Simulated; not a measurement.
Method: DFT PBE, scalar-relativistic, plane waves, PAW. All cells share a 420 eV cutoff and Γ-centred k meshes spaced at most about 0.3 Å⁻¹ (about 0.25 or finer for metals, 2π included). No spin polarisation.

Temperature and zero-point effects are left out.

Question: Order these relaxed structures of Si₄B by energy, lowest first, with the energy over the lowest of them.
1.

```cif
data_structure
_symmetry_space_group_name_H-M 'I4_1/a:1'
_symmetry_Int_Tables_number 88
_cell_length_a 8.1615
_cell_length_b 8.1615
_cell_length_c 5.1143
_cell_angle_alpha 90.000
_cell_angle_beta 90.000
_cell_angle_gamma 90.000
_cell_volume 340.66
loop_
_atom_site_label
_atom_site_type_symbol
_atom_site_symmetry_multiplicity
_atom_site_Wyckoff_symbol
_atom_site_fract_x
_atom_site_fract_y
_atom_site_fract_z
_atom_site_occupancy
Si1 Si 16 f 0.18481 0.08989 0.22380 1
B1 B 4 a 0.00000 0.00000 0.00000 1
```

2.

```cif
data_structure
_symmetry_space_group_name_H-M 'P6/mmm'
_symmetry_Int_Tables_number 191
_cell_length_a 4.9226
_cell_length_b 4.9226
_cell_length_c 3.9287
_cell_angle_alpha 90.000
_cell_angle_beta 90.000
_cell_angle_gamma 120.000
_cell_volume 82.45
loop_
_atom_site_label
_atom_site_type_symbol
_atom_site_symmetry_multiplicity
_atom_site_Wyckoff_symbol
_atom_site_fract_x
_atom_site_fract_y
_atom_site_fract_z
_atom_site_occupancy
Si1 Si 3 f 0.50000 0.00000 0.00000 1
Si2 Si 1 b 0.00000 0.00000 0.50000 1
B1 B 1 a 0.00000 0.00000 0.00000 1
```

3.

```cif
data_structure
_symmetry_space_group_name_H-M 'I4/mmm'
_symmetry_Int_Tables_number 139
_cell_length_a 6.5836
_cell_length_b 6.5836
_cell_length_c 2.9871
_cell_angle_alpha 90.000
_cell_angle_beta 90.000
_cell_angle_gamma 90.000
_cell_volume 129.47
loop_
_atom_site_label
_atom_site_type_symbol
_atom_site_symmetry_multiplicity
_atom_site_Wyckoff_symbol
_atom_site_fract_x
_atom_site_fract_y
_atom_site_fract_z
_atom_site_occupancy
Si1 Si 8 j 0.23840 0.50000 0.00000 1
B1 B 2 a 0.00000 0.00000 0.00000 1
```

4.

```cif
data_structure
_symmetry_space_group_name_H-M 'Pm-3m'
_symmetry_Int_Tables_number 221
_cell_length_a 4.1262
_cell_length_b 4.1262
_cell_length_c 4.1262
_cell_angle_alpha 90.000
_cell_angle_beta 90.000
_cell_angle_gamma 90.000
_cell_volume 70.25
loop_
_atom_site_label
_atom_site_type_symbol
_atom_site_symmetry_multiplicity
_atom_site_Wyckoff_symbol
_atom_site_fract_x
_atom_site_fract_y
_atom_site_fract_z
_atom_site_occupancy
Si1 Si 3 d 0.50000 0.00000 0.00000 1
Si2 Si 1 b 0.50000 0.50000 0.50000 1
B1 B 1 a 0.00000 0.00000 0.00000 1
```

Answer: 1 (0 meV/atom), 3 (383 meV/atom), 4 (606 meV/atom), 2 (879 meV/atom). Forms: cell 1 I4_1/a; cell 3 I4/mmm; cell 4 Pm-3m; cell 2 P6/mmm. Counting Si atoms around B (those within 1.25 times the shortest such distance or 1.15 times the sum of covalent radii, 1.27 where that leaves under three; a plus sign parts nearer from farther groups): cell 1 has B 4; cell 3 has B 8; cell 4 has B 6; cell 2 has B 2+6. Cell 1 holds Si–Si bonds in all directions (shortest 2.37 Å); cell 3 holds Si–Si units of three or more atoms (shortest 2.44 Å); cell 2 holds Si–Si nets (shortest 2.46 Å) (bonds between like non-metal atoms; other contacts aren't counted). All come from invented guesses. Even the lowest of the cells shown lies +0.14 eV/atom against the elements.

Cells relaxed within their symmetry can be saddle points. Some types were kept out of the candidates beforehand, so the set may lack a known form.
